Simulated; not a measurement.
# K2PdCl4: the cost of one run

Program: an electronic-structure code. Level of theory: DFT PBEsol, scalar-relativistic, plane waves, PAW. These are calculated values, not measurements.

**1. The structure to begin with**

Symmetry: P4/mmm, No. 123, tetragonal system. The conventional cell has a = 7.040 Å, b = 7.040 Å, c = 4.100 Å, α = 90.00°, β = 90.00°, γ = 90.00°. Around K (site symmetry mmm) lie 8 Cl at 3.23 Å. Around Pd (site symmetry 4/mmm) lie 4 Cl at 2.29 Å. Around Cl (site symmetry m2m) lie 1 Pd at 2.29 Å and 4 K at 3.23 Å.

Coordinates:

```cif
data_structure
_symmetry_space_group_name_H-M 'P4/mmm'
_symmetry_Int_Tables_number 123
_cell_length_a 7.0400
_cell_length_b 7.0400
_cell_length_c 4.1000
_cell_angle_alpha 90.000
_cell_angle_beta 90.000
_cell_angle_gamma 90.000
_cell_volume 203.20
loop_
_atom_site_label
_atom_site_type_symbol
_atom_site_symmetry_multiplicity
_atom_site_Wyckoff_symbol
_atom_site_fract_x
_atom_site_fract_y
_atom_site_fract_z
_atom_site_occupancy
K1 K 2 e 0.00000 0.50000 0.50000 1
Pd1 Pd 1 a 0.00000 0.00000 0.00000 1
Cl1 Cl 4 j 0.23000 0.23000 0.00000 1
```

The structure comes from the Crystallography Open Database.

**2. A distortion that keeps the symmetry**

The change: strain xx, yy, zz, yz, xz, xy = -0.2, -0.2, -9.2, +0.0, +0.0, +0.0 %; atoms moved by 0.15 Å root mean square, at most 0.20 Å.

File input.yaml:

```yaml
crystal:
  lattice:
    - [7.0273984, 0.0, 0.0]
    - [0.0, 7.0273984, 0.0]
    - [0.0, 0.0, 3.723661]
  atoms:
    - { symbol: K, position: [0.0, 0.5, 0.5] }
    - { symbol: K, position: [0.5, 0.0, 0.5] }
    - { symbol: Pd, position: [0.0, 0.0, 0.0] }
    - { symbol: Cl, position: [0.2499307034, 0.2499307034, 0.0] }
    - { symbol: Cl, position: [0.7500692966, 0.2499307034, 0.0] }
    - { symbol: Cl, position: [0.7500692966, 0.7500692966, 0.0] }
    - { symbol: Cl, position: [0.2499307034, 0.7500692966, 0.0] }
basis:
  ecutwfc: 420
kpoints:
  mp_grid: { grid: [4, 4, 8] }
hamiltonian:
  xc: pbesol
scf:
  occupations: { method: gaussian, width: 0.02 }
output:
  forces: true
  stress: true
  eigenvalues: true
  populations: true
```

On the command line:

```console
dft run input.yaml --threads 1 --pin off --max-ram 2560MiB --backend cpu --events-out ev --progress --plain --runs-dir out
```

**Question.** How long does this run take on 1 thread of an x86-64 CPU, shared host, and how much memory does it need?

About 10 s, with a peak of 0.57 GiB.
